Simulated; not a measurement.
Structure: an ordered 8-atom cell of Ga₄SbN₃ on the zincblende lattice (P-4m2), at its r2SCAN minimum. Space group P-4m2 (No. 115), tetragonal; a = 3.139 Å, c = 12.327 Å in the conventional setting, 15.19 Å³ an atom. N is surrounded by 4 Ga at 1.94–1.97 Å; Ga is surrounded by 4 N at 1.94 Å; N is surrounded by 4 Ga at 1.94 Å; Ga is surrounded by 2 N at 1.97 Å and 2 Sb at 3.12 Å; Sb is surrounded by 4 Ga at 3.12 Å and 4 Sb at 3.14 Å.

```yaml
crystal:
  lattice:
    - [3.13932, 0.00000, 0.00000]
    - [0.00000, 3.13932, 0.00000]
    - [0.00000, 0.00000, 12.32686]
  atoms:
    - { symbol: N, position: [0.00000, 0.00000, 0.18471] }
    - { symbol: Ga, position: [0.00000, 0.50000, 0.09245] }
    - { symbol: N, position: [0.50000, 0.50000, 0.00000] }
    - { symbol: Ga, position: [0.50000, 0.00000, 0.90755] }
    - { symbol: N, position: [0.00000, 0.00000, 0.81529] }
    - { symbol: Ga, position: [0.00000, 0.50000, 0.71873] }
    - { symbol: Sb, position: [0.50000, 0.50000, 0.50000] }
    - { symbol: Ga, position: [0.50000, 0.00000, 0.28127] }
```

The questions ask for values computed with an electronic-structure code on this geometry. Non-magnetic throughout. Whether this structure exists isn't addressed.

Question: What gap does r2SCAN give, and where are the band edges?

Answer: r2SCAN gives no gap: the lowest nominally empty band dips 2.04 eV below the top of the last filled one (its bottom at M–Γ (0.50 of the way from M), the top at M–Γ (0.80 of the way from M)), so the cell is a metal or semimetal at this level.

Question: Estimate the gap with PBE on 8×8×2.

Answer: PBE gives no gap: the lowest nominally empty band dips 1.87 eV below the top of the last filled one (its bottom at X, the top at M–Γ (0.80 of the way from M)), so the cell is a metal or semimetal at this level.

Question: How does the gap change from r2SCAN to PBE+SOC (8×8×2)?

Answer: With PBE+SOC the bands overlap by 1.85 eV (counted from 1, band 82 peaks at M–Γ (0.80 of the way from M) and band 83 bottoms out at X): no gap. Spin-orbit coupling itself accounts for +0.02 eV.

Question: What do these levels agree on?

Answer: No level opens a gap, but no hybrid is among them, and semilocal functionals can close a real gap.

Only the levels marked +SOC include spin-orbit coupling.

Where an edge lies off the special points, it is a point of the mesh or the k point where a search put PBE's edge or least direct gap, reused for the other functionals, whose own edges may lie a little apart.

Run times: 5 timed runs behind this (inputs of 8 atoms) needed 12 s to 2.4 min of wall time each (median 50 s), on 4 threads of Arm Neoverse V2. For example: r2SCAN single point, 12 s; PBE band structure, 12 s; r2SCAN relaxation, 50 s; PBE relaxation, 2.4 min. Launch command: `dft run input.yaml --threads 4 --pin off --max-ram 6451MiB --backend cpu --events-out ev --progress --plain --runs-dir out`. Each time covers all that its run computed. The hosts were shared, and the program was a development build.
